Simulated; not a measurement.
## WO₂ under strain: Electric field gradients

The cell is a measured structure from the Crystallography Open Database (COD), relaxed with PBE at fixed cell and then changed (z compressed by 3 %, ions relaxed).

```
W O
1.0
     5.57690    0.00000    0.00000
     0.00000    4.89860    0.00000
    -2.89005    0.00000    4.72551
W O
4 8
Direct
  0.23059 0.99216 0.01609
  0.76941 0.49216 0.48391
  0.76941 0.00784 0.98391
  0.23059 0.50784 0.51609
  0.12195 0.20500 0.25205
  0.87805 0.70500 0.24795
  0.87805 0.79500 0.74795
  0.12195 0.29500 0.75205
  0.38358 0.68290 0.28427
  0.61642 0.18290 0.21573
  0.61642 0.31710 0.71573
  0.38358 0.81710 0.78427
```

Atoms are numbered from 1 in the order listed; like atoms form one site, named after its first atom.

All values are calculated (DFT, PBE, plane waves and PAW, scalar-relativistic, collinear spin, 420 eV cutoff, Γ-centred 8×8×8 k-points, Fermi–Dirac smearing 0.05 eV), not measured. Start moments as typed (μB): 2 on each W, none on the rest.

C_Q = eQV_zz/h, which is 24.18 MHz for Q = 1 b and V_zz = 10²¹ V/m²; η = (V_xx − V_yy)/V_zz. ν_Q = 3|C_Q|/[2I(2I − 1)].

¹⁷O: I = 5/2, Q = -25.58 mb. Quadrupole moments are those of Pyykkö's year-2017 table.

| site | atoms (order as listed) | first shell | C_Q (MHz) | η | ν_Q (MHz) |
| --- | --- | --- | --- | --- | --- |
| O5 | 5, 6, 7, 8 | 3 W at 1.94–2.00 Å; also 1 W at 3.18 Å | -1.82 | 0.66 | 0.273 |
| O9 | 9, 10, 11, 12 | 3 W at 1.98–2.06 Å; also 1 W at 3.33 Å | 1.57 | 0.51 | 0.235 |

At O9 V_zz stands upright on the plane through its three neighbours (within 1°).

W has no stable isotope with a ground-state quadrupole moment in the table, so these sites are left out.

With no gap above 0.1 eV, as in a metal, the gradients converge slowly in k; expect changes of a tenth or more on a denser mesh. Without spin–orbit coupling the gradients at and beside W can be off by some per cent, at some sites by more. At this changed cell the PBE pressure is 14 GPa. The start moments die out, and the run ends without spin.

Timing: the run behind this (12 atoms in its input) took 3.6 min of wall time on 4 threads of Arm Neoverse V2, with a peak memory of 2.5 GiB. The command was `dft run input.yaml --threads 4 --pin off --max-ram 8192MiB --backend cpu --events-out ev --progress --plain --runs-dir out`. The host was shared with other jobs. The program was a development build.
